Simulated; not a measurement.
**SnGe5O6: computed properties**

The calculation used an electronic-structure code, DFT PBE, scalar-relativistic, plane waves, PAW.

Plane waves to 420 eV, a k mesh through Γ of 6×6×6 on the computed 12-atom cell and Gaussian smearing (0.02 eV); no spin polarisation.

The structure is relaxed at this level of theory with its symmetry kept, and needn't be the ground state of this composition.

```
Sn Ge O
1.0
     2.59179   -7.77580    0.00000
     2.59179    7.77580    0.00000
     0.00000    0.00000    4.69855
Sn Ge O
1 5 6
Direct
  0.00000 0.00000 0.26647
  0.33146 0.66854 0.21202
  0.66854 0.33146 0.21202
  0.50000 0.50000 0.78472
  0.83455 0.16545 0.77539
  0.16545 0.83455 0.77539
  0.16936 0.33964 0.99910
  0.50000 0.00000 0.98881
  0.83064 0.66036 0.99910
  0.33964 0.16936 0.99910
  0.66036 0.83064 0.99910
  0.00000 0.50000 0.98881
```

- Space group: Cmm2 (No. 35)
- Volume per atom: 15.78 Å³
- Formation energy from the elements' standard states (uncorrected): -1.083 eV/atom
- Kohn–Sham band gap: 1.12 eV, indirect from (0.443, -0.443, 0.000) to Y
- Orbital (Löwdin) character of the top 1 eV of the valence band: O 2p 44 %, Ge 4s 28 %, Ge 4p 17 %
- Orbital (Löwdin) character of the lowest 1 eV of the conduction band: Ge 4p 50 %, Sn 5p 15 %, Ge 4s 10 %, O 2p 9 %, O 2s 8 %, unprojected 5 %
- Electron masses at the edge by direction of the standard setting (m_e; one valley, along these axes only; no spin-orbit coupling): x: 0.28; y: 0.47; z: 0.46
- Hole masses at the edge by direction of the standard setting (m_e; one valley, along these axes only; no spin-orbit coupling): x: 1.0; y: 2.8; z: 1.2

The cell holds layers, chains or molecules and no dispersion correction was added, so their binding is poorly described.

The cell was found from a structure generator's guess, not taken from experiment. Kohn–Sham gaps at this level usually fall short of measured ones. Löwdin shares on free-atom orbitals overweight diffuse shells in the empty bands.

Wall time of the runs with 12 atoms in the input, where recorded: PBE single point, 13 min; PBE cell relaxation, 21 min. They ran on one thread of Intel Xeon at 2.5 GHz (Skylake/Cascade Lake). Launch command: `dft run input.yaml --threads 1 --pin off --max-ram 2560MiB --backend cpu --events-out ev --progress --plain --runs-dir out`. Each time covers all that its run computed. The hosts were shared, so the times are rough. The program was a development build.
